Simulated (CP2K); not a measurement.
Crystal: GaF.

```
CELL_PARAMETERS angstrom
2.88766 0.00000 0.00000
0.00000 2.88766 0.00000
0.00000 0.00000 3.91613
ATOMIC_POSITIONS crystal
Ga 0.00000 0.00000 0.00000
F 0.50000 0.50000 0.50000
```

The cell was built by a generator and needn't be a form met in nature.

Base run:

| Item | Value |
| --- | --- |
| Program | CP2K 2026.2 |
| Functional | PBE |
| Potentials or basis | POTENTIAL_UZH Ga GTH-PBE-q13, F GTH-PBE-q7; TZVP-MOLOPT-PBE-GTH basis |
| Density cutoff | 14966 eV |
| k mesh | 9 × 9 × 7 |
| Occupations | fermi-dirac, width 0.05 eV |
| Spin | no spin polarisation |

Its results: band gap on the k mesh 0.33 eV, indirect (least direct gap 1.56 eV); pressure -3.6 GPa.

Q: The run is repeated on the same cell with these changes: functional from PBE to revPBE. What comes out?

A: Band gap on the k mesh 0.31 eV, indirect (least direct gap 1.56 eV); pressure -1.7 GPa.

revPBE binds less tightly than PBE, so the same cell stands under more pressure.

Caveats: an odd mesh through Γ misses points on the zone boundary, where band edges often lie; the basis of atomic orbitals isn't converged, which shifts pressures, moduli and gaps; the potentials were made for another functional, which shifts forces and pressure (some runs).

Wall time of the runs with 2 atoms in the input: revPBE single point, 63 s; PBE single point, 64 s. They ran on one thread of Arm Neoverse V2. Launch command: `OMP_NUM_THREADS=1 cp2k.psmp -i gaf_scf.inp -o gaf_scf.out`. The times give a sense of scale, and aren't a controlled comparison. The hosts were shared with other jobs.
